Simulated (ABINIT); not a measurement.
# AlCu (F-43m) in ABINIT: notebook

Aim: see how the results for AlCu move with the level of theory and the settings. Levels: PBE, SCAN. Tasks: relaxation of cell and atoms, single point.

Program: ABINIT 10.8.3 (patched build). These are calculated values, not measurements. Logs are shortened: lines on timing, memory, paths and dates and some standing lists are left out, and cuts for length are marked. The log counts tension as positive stress, the text compression.

## (1) The crystal as given

The structure is cubic, space group F-43m (No. 216). The conventional cell has a = 4.514 Å, b = 4.514 Å, c = 4.514 Å, α = 90.00°, β = 90.00°, γ = 90.00°. Al (site symmetry -43m) has 4 Cu at 1.95 Å as nearest neighbours. Around Cu (site symmetry -43m) lie 4 Al at 1.95 Å.

The cell was built by a generator and needn't be a form met in nature.

## (2) Relaxation of cell and atoms, PBE

run.abi reads:

```
pp_dirpath "./"
pseudos "Al.GGA_PBE-JTH.xml, Cu.GGA_PBE-JTH.xml"

acell 3.1915508945 3.1915508945 3.1915508945 Angstrom
rprim
     0.0000000000     0.7071067812     0.7071067812
     0.7071067812     0.0000000000     0.7071067812
     0.7071067812     0.7071067812     0.0000000000
ntypat 2
znucl 13 29
natom 2
typat 1 2
xred
     0.7500000000     0.7500000000     0.7500000000
     0.0000000000     0.0000000000     0.0000000000
chkprim 0
chksymtnons 0
tolsym 1.0e-6

ecut 20.0
pawecutdg 40.0

kptopt 1
ngkpt 10 10 10
nshiftk 1
shiftk 0.0 0.0 0.0

ixc 11

nband 15
occopt 3
tsmear 0.05 eV

nstep 100
tolvrs 1.0e-9

iomode 3
prtwf 0
prtden 0
prteig 0
prtebands 0

ionmov 22
ntime 60
tolmxf 0.0001
optcell 2
dilatmx 1.15
ecutsm 0.5
chkdilatmx 0
```

Potentials or basis: JTH PAW PBE v2.0.

The run is started by

```sh
abinit run.abi > log 2>&1
```

run.abo:

```text
.Version 10.8.3 of ABINIT
 Symmetries : space group F-4 3 m (#216); Bravais cF (face-center cubic)
================================================================================
 Values of the parameters that define the memory need of the present run
     intxc =       0    ionmov =      22      iscf =      17    lmnmax =      18
     lnmax =       6     mgfft =      30  mpssoang =       3    mqgrid =    3001
     natom =       2  nloc_mem =       2    nspden =       1   nspinor =       1
    nsppol =       1      nsym =      24    n1xccc =       1    ntypat =       2
    occopt =       3   xclevel =       2
       mpw =        1025          nfft =       27000          nkpt =          47
 PAW method is used; the additional fine FFT grid is defined by:
   mgfftf=        40    nfftf =     64000
================================================================================
================================================================================

--------------------------------------------------------------------------------
------------- Echo of variables that govern the present computation ------------
--------------------------------------------------------------------------------
 -outvars: echo values of preprocessed input variables --------
            acell      6.0311571075E+00  6.0311571075E+00  6.0311571075E+00 Bohr
              amu      2.69815390E+01  6.35460000E+01
       chkdilatmx           0
          chkprim           0
      chksymtnons           0
          dilatmx      1.15000000E+00
             ecut      2.00000000E+01 Hartree
           ecutsm      5.00000000E-01 Hartree
           ionmov          22
              ixc          11
         kptrlatt       10    0    0      0   10    0      0    0   10
          kptrlen      6.03115711E+01
            natom           2
            nband          15
            ngfft          30      30      30
          ngfftdg          40      40      40
             nkpt          47
            nstep         100
             nsym          24
            ntime          60
           ntypat           2
           occopt           3
          optcell           2
        pawecutdg      4.00000000E+01 Hartree
         pawxcdev           0
           prtden           0
        prtebands           0
           prteig           0
            prtwf           0
            rprim      0.0000000000E+00  7.0710678120E-01  7.0710678120E-01
                       7.0710678120E-01  0.0000000000E+00  7.0710678120E-01
                       7.0710678120E-01  7.0710678120E-01  0.0000000000E+00
          spgroup         216
           tolmxf      1.00000000E-04
           tolsym      1.00000000E-06
           tolvrs      1.00000000E-09
           tsmear      1.83746611E-03 Hartree
            typat      1  2
           useylm           1
           xangst      3.3851509201E+00  3.3851509201E+00  3.3851509201E+00
                       0.0000000000E+00  0.0000000000E+00  0.0000000000E+00
            xcart      6.3970081338E+00  6.3970081338E+00  6.3970081338E+00
                       0.0000000000E+00  0.0000000000E+00  0.0000000000E+00
             xred      7.5000000000E-01  7.5000000000E-01  7.5000000000E-01
                       0.0000000000E+00  0.0000000000E+00  0.0000000000E+00
            znucl       13.00000   29.00000

================================================================================

 chkinp: Checking input parameters for consistency.

================================================================================
== DATASET  1 ==================================================================

--- !DatasetInfo
iteration_state: {dtset: 1, }
dimensions: {natom: 2, nkpt: 47, mband: 15, nsppol: 1, nspinor: 1, nspden: 1, mpw: 1025, }
cutoff_energies: {ecut:  20.0, pawecutdg:  40.0, }
electrons: {nelect:   2.20000000E+01, charge:   0.00000000E+00, occopt:   3.00000000E+00, tsmear:   1.83746611E-03, }
meta: {optdriver: 0, ionmov: 22, optcell: 2, iscf: 17, paral_kgb: 0, }
...

 Exchange-correlation functional for the present dataset will be:
  GGA: Perdew-Burke-Ernzerhof functional - ixc=11
  J.P.Perdew, K.Burke, M.Ernzerhof, PRL 77, 3865 (1996)

 Real(R)+Recip(G) space primitive vectors, cartesian coordinates (Bohr,Bohr^-1):
 R(1)=  0.0000000  4.2646721  4.2646721  G(1)= -0.1172423  0.1172423  0.1172423
 R(2)=  4.2646721  0.0000000  4.2646721  G(2)=  0.1172423 -0.1172423  0.1172423
 R(3)=  4.2646721  4.2646721  0.0000000  G(3)=  0.1172423  0.1172423 -0.1172423
 Unit cell volume ucvol=  1.5512683E+02 bohr^3
 Angles (23,13,12)=  6.00000000E+01  6.00000000E+01  6.00000000E+01 degrees

 Coarse grid specifications (used for wave-functions):

 getcut: wavevector=  0.0000  0.0000  0.0000  ngfft=  30  30  30
         ecut(hartree)=     26.450   => boxcut(ratio)=   2.15092

 Fine grid specifications (used for densities):

 getcut: wavevector=  0.0000  0.0000  0.0000  ngfft=  40  40  40
         ecut(hartree)=     52.900   => boxcut(ratio)=   2.02566

--- Pseudopotential description ------------------------------------------------
- pspini: atom type   1  psp file is ./Al.GGA_PBE-JTH.xml
 Pseudopotential format is: paw10
 basis_size (lnmax)=  4 (lmn_size=  8), orbitals=   0   0   1   1
 Spheres core radius: rc_sph= 1.90363307
 Shapefunction is SIN type: shapef(r)=[sin(pi*r/rshp)/(pi*r/rshp)]**2
 Radius for shape functions =  1.60786206
 Compensation charge density is not taken into account in XC energy/potential

- pspini: atom type   2  psp file is ./Cu.GGA_PBE-JTH.xml
 Pseudopotential format is: paw10
 basis_size (lnmax)=  6 (lmn_size= 18), orbitals=   0   0   1   1   2   2
 Spheres core radius: rc_sph= 2.00090475
 Shapefunction is SIN type: shapef(r)=[sin(pi*r/rshp)/(pi*r/rshp)]**2
 Radius for shape functions =  1.80603571
 Compensation charge density is not taken into account in XC energy/potential

   7.38307921E+02                                ecore*ucvol(ha*bohr**3)
--------------------------------------------------------------------------------

================================================================================

=== [ionmov=22] Limited-memory Broyden-Fletcher-Goldfarb-Shanno method
================================================================================

--- Iteration: ( 1/60) Internal Cycle: (1/1)
--------------------------------------------------------------------------------

---SELF-CONSISTENT-FIELD CONVERGENCE--------------------------------------------
[... 652 lines left out ...]
 Difference of energy with previous step (new-old):
           Absolute (Ha)=-5.70052E-06
           Relative     =-2.84997E-08

 At Broyd/MD step   6, gradients are converged :
  max grad (force/stress) = 3.7413E-05 < tolmxf= 1.0000E-04 ha/bohr (free atoms)

================================================================================

 ----iterations are completed or convergence reached----

 Mean square residual over all n,k,spin=   29.907E-11; max=  21.044E-08
 reduced coordinates (array xred) for    2 atoms
       0.750000000000      0.750000000000      0.750000000000
       0.000000000000      0.000000000000     -0.000000000000
 rms dE/dt=  2.4371E-26; max dE/dt=  3.4466E-26; dE/dt below (all hartree)
    1       0.000000000000      0.000000000000     -0.000000000000
    2       0.000000000000      0.000000000000      0.000000000000

 cartesian coordinates (angstrom) at end:
    1      4.11005992951189     4.11005992951189     4.11005992951188
    2      0.00000000000000     0.00000000000000     0.00000000000000

 cartesian forces (hartree/bohr) at end:
    1      0.00000000000000     0.00000000000000    -0.00000000000000
    2     -0.00000000000000    -0.00000000000000     0.00000000000000
 frms,max,avg= 3.1864644E-27 4.9922302E-27   0.000E+00  0.000E+00  0.000E+00 h/b

 cartesian forces (eV/Angstrom) at end:
    1      0.00000000000000     0.00000000000000    -0.00000000000000
    2     -0.00000000000000    -0.00000000000000     0.00000000000000
 frms,max,avg= 1.6385459E-25 2.5671080E-25   0.000E+00  0.000E+00  0.000E+00 e/A
 length scales=  7.322691880484  7.322691880484  7.322691880484 bohr
              =  3.875001662988  3.875001662988  3.875001662988 angstroms
 Fermi (or HOMO) energy (hartree) =   0.15586   Average Vxc (hartree)=  -0.33290
 Eigenvalues (hartree) for nkpt=  47  k points:
 kpt#   1, nband= 15, wtk=  0.00100, kpt=  0.0000  0.0000  0.0000 (reduced coord)
  -4.00221   -2.43508   -2.43508   -2.43508   -0.14343    0.02286    0.02286    0.02286
   0.03738    0.03738    0.35744    0.35744    0.35744    0.39511    0.39511
      occupation numbers for kpt#   1
   2.00000    2.00000    2.00000    2.00000    2.00000    2.00000    2.00000    2.00000
   2.00000    2.00000    0.00000    0.00000    0.00000    0.00000    0.00000
 prteigrs : prtvol=0 or 1, do not print more k-points.

--- !EnergyTerms
iteration_state     : {dtset: 1, itime: 6, icycle: 1, }
comment             : Components of total free energy in Hartree
kinetic             :  1.16976870171451E+01
hartree             :  6.99170067448675E+01
xc                  : -3.74350107293074E+00
Ewald energy        : -8.63193093071673E+01
psp_core            :  2.65913412676001E+00
local_psp           : -1.62653912829235E+02
PAW spherical_terms : -3.15768125472895E+01
internal            : -2.00019707867850E+02
'-kT*entropy'       : -3.29643903184640E-04
total_energy        : -2.00020037511753E+02
total_energy_eV     : -5.44282249766792E+03
...

--- !EnergyTermsDC
iteration_state     : {dtset: 1, itime: 6, icycle: 1, }
comment             : '"Double-counting" decomposition of free energy'
band_energy         : -2.22001573392811E+01
Ewald energy        : -8.63193093071673E+01
psp_core            :  2.65913412676001E+00
xc_dc               : -6.91153283443272E+01
PAW spherical_terms : -2.50440380600108E+01
internal            : -2.00019698924026E+02
'-kT*entropy'       : -3.29643903184640E-04
total_energy_dc     : -2.00020028567930E+02
total_energy_dc_eV  : -5.44282225429408E+03
...

--- !EnergyTermsWithPAWCore
iteration_state     : {dtset: 1, itime: 6, icycle: 1, }
comment             : 'Components of total free energy, including PAW core contributions'
Total energy        : -1.89776039161443E+03
Total energy DC     : -1.89776038267061E+03
Total energy (eV)   : -5.16406910185445E+04
Total energy DC (eV): -5.16406907751706E+04
...

 Cartesian components of stress tensor (hartree/bohr^3)
  sigma(1 1)= -3.74127147E-07  sigma(3 2)=  0.00000000E+00
  sigma(2 2)= -3.74127147E-07  sigma(3 1)=  0.00000000E+00
  sigma(3 3)= -3.74127147E-07  sigma(2 1)=  0.00000000E+00

-Cartesian components of stress tensor (GPa)         [Pressure=  1.1007E-02 GPa]
- sigma(1 1)= -1.10072007E-02  sigma(3 2)=  0.00000000E+00
- sigma(2 2)= -1.10072007E-02  sigma(3 1)=  0.00000000E+00
- sigma(3 3)= -1.10072007E-02  sigma(2 1)=  0.00000000E+00

== END DATASET(S) ==============================================================
================================================================================

 -outvars: echo values of variables after computation  --------
            acell      7.3226918805E+00  7.3226918805E+00  7.3226918805E+00 Bohr
           etotal     -2.0002002857E+02
            fcart      1.6640767435E-27  1.6640767435E-27 -4.9922302306E-27
                      -1.6640767435E-27 -1.6640767435E-27  4.9922302306E-27
            rprim      0.0000000000E+00  7.0710678119E-01  7.0710678119E-01
                       7.0710678119E-01  0.0000000000E+00  7.0710678119E-01
                       7.0710678119E-01  7.0710678119E-01  0.0000000000E+00
           strten     -3.7412714725E-07 -3.7412714725E-07 -3.7412714725E-07
                       0.0000000000E+00  0.0000000000E+00  0.0000000000E+00
           xangst      4.1100599295E+00  4.1100599295E+00  4.1100599295E+00
                       5.6484495195E-42  1.7797762441E-41  1.9136173278E-25
             xred      7.5000000000E-01  7.5000000000E-01  7.5000000000E-01
                       3.4919515055E-26  3.4919515055E-26 -3.4919515055E-26
 Calculation completed.
```

It took 4.2 min on 1 thread of Arm Neoverse V1, shared host; peak memory 0.12 GiB.

What came out:

```
Free energy            : -5442.8223 eV
Band gap on the k mesh : none (metal or under the smearing width)
```

Caveat: the cutoff is too short for stress, so the log's stress isn't used; the atomic spheres overlap.

## (3) Relaxation of cell and atoms, PBE

run.abi reads:

```
# Pseudopotentials
pp_dirpath "./"
pseudos "Al.GGA_PBE-JTH.xml, Cu.GGA_PBE-JTH.xml"

# Structure
acell 3*1.0
rprim
     0.0000000000     5.1779250760     5.1779250760
     5.1779250760     0.0000000000     5.1779250760
     5.1779250760     5.1779250760     0.0000000000
ntypat 2
znucl 13 29
natom 2
typat 1 2
xcart
     7.7668876140     7.7668876140     7.7668876140
     0.0000000000     0.0000000000     0.0000000000
chkprim 0
chksymtnons 0
tolsym 1.0e-6

# Plane-wave basis
ecut 20.0
pawecutdg 40.0

# k points
kptopt 1
ngkpt 10 10 10
nshiftk 1
shiftk 0.0 0.0 0.0

# Exchange and correlation
ixc 11

# Bands and occupations
nband 15
occopt 3
tsmear 0.00183747

# SCF cycle
nstep 100
tolvrs 1.0e-9

# Output
iomode 3
prtwf 0
prtden 0
prteig 0
prtebands 0
enunit 2

# Relaxation
ionmov 2
ntime 60
tolmxf 5.0e-5
optcell 1
dilatmx 1.05
ecutsm 0.5
chkdilatmx 0
```

Potentials or basis: JTH PAW PBE v2.0.

The run is started by

```sh
abinit run.abi > log 2>&1
```

run.abo:

```text
.Version 10.8.3 of ABINIT
 Symmetries : space group F-4 3 m (#216); Bravais cF (face-center cubic)
================================================================================
 Values of the parameters that define the memory need of the present run
     intxc =       0    ionmov =       2      iscf =      17    lmnmax =      18
     lnmax =       6     mgfft =      32  mpssoang =       3    mqgrid =    3001
     natom =       2  nloc_mem =       2    nspden =       1   nspinor =       1
    nsppol =       1      nsym =      24    n1xccc =       1    ntypat =       2
    occopt =       3   xclevel =       2
       mpw =        1390          nfft =       32768          nkpt =          47
 PAW method is used; the additional fine FFT grid is defined by:
   mgfftf=        45    nfftf =     91125
================================================================================
================================================================================

--------------------------------------------------------------------------------
[... 617 lines left out ...]
- sigma(1 1)= -6.21041223E-03  sigma(3 2)=  0.00000000E+00
- sigma(2 2)= -6.21041223E-03  sigma(3 1)=  0.00000000E+00
- sigma(3 3)= -6.21041223E-03  sigma(2 1)=  0.00000000E+00

== END DATASET(S) ==============================================================
================================================================================

 -outvars: echo values of variables after computation  --------
            acell      1.0134194525E+00  1.0134194525E+00  1.0134194525E+00 Bohr
           etotal     -2.0002294702E+02
            fcart     -3.8485346467E-29  1.2828448822E-29  1.2828448822E-29
                       3.8485346467E-29 -1.2828448822E-29 -1.2828448822E-29
            rprim      0.0000000000E+00  5.1779250760E+00  5.1779250760E+00
                       5.1779250760E+00  0.0000000000E+00  5.1779250760E+00
                       5.1779250760E+00  5.1779250760E+00  0.0000000000E+00
           strten     -2.1108762127E-07 -2.1108762127E-07 -2.1108762127E-07
                       0.0000000000E+00  0.0000000000E+00  0.0000000000E+00
           xangst      4.1652146761E+00  4.1652146761E+00  4.1652146761E+00
                      -1.3872079886E-28 -5.6122406392E-29  2.5096561164E-28
             xred      7.5000000000E-01  7.5000000000E-01  7.5000000000E-01
                       6.0062451166E-29  3.0316664134E-29 -8.0273560589E-29
 Calculation completed.
```

It took 2.5 min on 1 thread of Arm Neoverse V1, shared host; peak memory 0.13 GiB.

Results:

```
Free energy                                           : -5442.9017 eV
Band gap on the k mesh                                : none (metal or under the smearing width)
Valence electrons inside the program's atomic spheres : Al 0.74; Cu 17.40
```

Caveat: the cutoff is too short for stress, so the log's stress isn't used.

## (4) Single point, SCAN

run.abi reads:

```
# Pseudopotentials
pp_dirpath "./"
pseudos "Al.GGA_PBE-JTH.xml, Cu.GGA_PBE-JTH.xml"

# Structure
acell 7.420958394 7.420958394 7.420958394
rprim
     0.0000000000     0.7071067812     0.7071067812
     0.7071067812     0.0000000000     0.7071067812
     0.7071067812     0.7071067812     0.0000000000
ntypat 2
znucl 13 29
natom 2
typat 1 2
xcart
     4.1652146850     4.1652146850     4.1652146850
     0.0000000000     0.0000000000     0.0000000000 Angstrom
chkprim 0
chksymtnons 0
tolsym 1.0e-6

# Plane-wave basis
ecut 24.0
pawecutdg 46.0

# k points
kptopt 1
ngkpt 10 10 10
nshiftk 1
shiftk 0.0 0.0 0.0

# Exchange and correlation
ixc -263267
usekden 1
pawxcdev 0

# Bands and occupations
nband 15
occopt 3
tsmear 0.05 eV

# SCF cycle
nstep 100
tolvrs 1.0e-7

# Output
iomode 3
prtwf 0
prteig 0
prtebands 0
enunit 1
prtden 1
prtvha 1
prtvclmb 1
prtpot 1
```

The run is started by

```sh
abinit run.abi > log 2>&1
```

Wall time 2.9 min (1 thread of Arm Neoverse V1, shared host); peak memory 0.18 GiB.

The run converged. Its results:

* Free energy: -5270.3136 eV
* Band gap on the k mesh: none (metal or under the smearing width)
* Valence electrons inside the program's atomic spheres: Al 0.72; Cu 17.41

Levels at points of the mesh, in eV from the Fermi level:
| k point | band 8 | band 9 | band 10 | band 11 | band 12 | band 13 | band 14 | band 15 |
| --- | --- | --- | --- | --- | --- | --- | --- | --- |
| (0.00, 0.00, 0.00) | -3.65 | -3.28 | -3.28 | 5.60 | 5.60 | 5.60 | 6.60 | 6.60 |
| (0.50, 0.00, 0.00) | -3.54 | -3.21 | -3.21 | -2.88 | 3.60 | 3.60 | 6.85 | 7.29 |
| (0.50, 0.50, 0.00) | -3.29 | -3.15 | -2.66 | -2.44 | 1.05 | 1.05 | 4.31 | 4.94 |

Caveat: the cutoff is too short for stress, so the log's stress isn't used; totals of a meta-GGA on PAW files have another zero than those of a GGA; the PAW data sets were made with another functional, which shifts forces and pressure a little.

## (5) The runs side by side

```tsv
task	level	cell	cutoff (eV)	cell freedom (optcell)	cutoff smearing ecutsm (Ha)	optimiser (ionmov)	force stop (Ha/bohr)	fine-grid cutoff	gap on the mesh (eV)
relaxation of cell and atoms	PBE	relaxed	544	2	0.5	22	0.0001	1088.46 eV	none
relaxation of cell and atoms	PBE	relaxed from: cell taken from the last step of an earlier PBE relaxation by this program, which needn't have reached its minimum	544	1	0.5	2	5e-05	1088.46 eV	none
single point	SCAN	cell taken from the last step of an earlier PBE relaxation by this program, which needn't have reached its minimum	653	-	-	-	-	1251.72 eV	none
```

Alike in all rows: potentials or basis JTH PAW PBE v2.0; no spin polarisation; k mesh 10 × 10 × 10; smearing fermi-dirac 0.05 eV.

Caveats: the atomic spheres overlap (some runs); totals of a meta-GGA on PAW files have another zero than those of a GGA (some runs); the PAW data sets were made with another functional, which shifts forces and pressure a little (some runs).

Absolute energies hang on the potentials; compare differences alone.
